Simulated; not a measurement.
A trial cell of SnGe₃O₄, before relaxation:

```
Sn Ge O
1.0
    -2.56866    2.56866    4.62930
     2.56866   -2.56866    4.62930
     2.56866    2.56866   -4.62930
Sn Ge O
1 3 4
Direct
  0.36845 0.36845 0.00000
  0.63155 0.13155 0.50000
  0.13155 0.63155 0.50000
  0.86845 0.86845 0.00000
  0.50000 0.00000 0.00000
  0.00000 0.50000 0.00000
  0.50000 0.50000 0.50000
  0.00000 0.00000 0.50000
```

Theory: DFT PBE, scalar-relativistic, plane waves, PAW. Cutoff 420 eV, Gaussian smearing, Γ-centred meshes. Cell and atoms relax first on a coarse mesh and then on a converged one. In between, the cell is made exact in the group found at 0.06 Å. The steps can't lower the symmetry of their start. No spin polarisation.

A guess keeps its type if space group and coordination stay and the shape of the cell changes little (axis ratios within about 15 %, angles within 6°); the volume may change.

Question: Will the relaxed cell still be of the starting type?

Answer: It keeps its type. The symmetry stays I4mm (No. 107). The volume per atom grows by 5.6 %, from 15.3 to 16.1 Å³. The shortest distance goes from 2.12 Å (Ge–O and Sn–O) to 2.08 Å (Ge–O). The ratio c/a of the conventional cell changes by a factor of 1.01. Counting neighbours within 15 % of an atom's shortest distance, the start has Ge 4, O 4, Sn 4 and the end Ge 4, O 4, Sn 4.

Formation energies are uncorrected and refer to the elements' standard structures at the same level (O₂ as a molecule). The references include grey tin.

Question: At what energy does it end?

Answer: −1.100 eV/atom.

The last run used an 8×8×8 mesh for its 8-atom cell and Gaussian smearing of 0.02 eV. Weakly bound directions are ill-defined at this level, which has no dispersion term. A structure relaxed within its symmetry needn't be a true minimum. Another cell of SnGe3O4 relaxed alike, in P1, lies 101 meV/atom lower, so this cell isn't the stable form at this level.

Wall-clock times with 8 atoms in the input, where recorded: PBE single point, 36 s; PBE cell relaxation (3 runs), 4.1 to 16 min each. They ran on one thread of Intel Xeon at 2.5 GHz (Skylake/Cascade Lake). Launch command: `dft run input.yaml --threads 1 --pin off --max-ram 2560MiB --backend cpu --events-out ev --progress --plain --runs-dir out`. Each time covers all that its run computed. The hosts were shared with other jobs. The program was a development build.
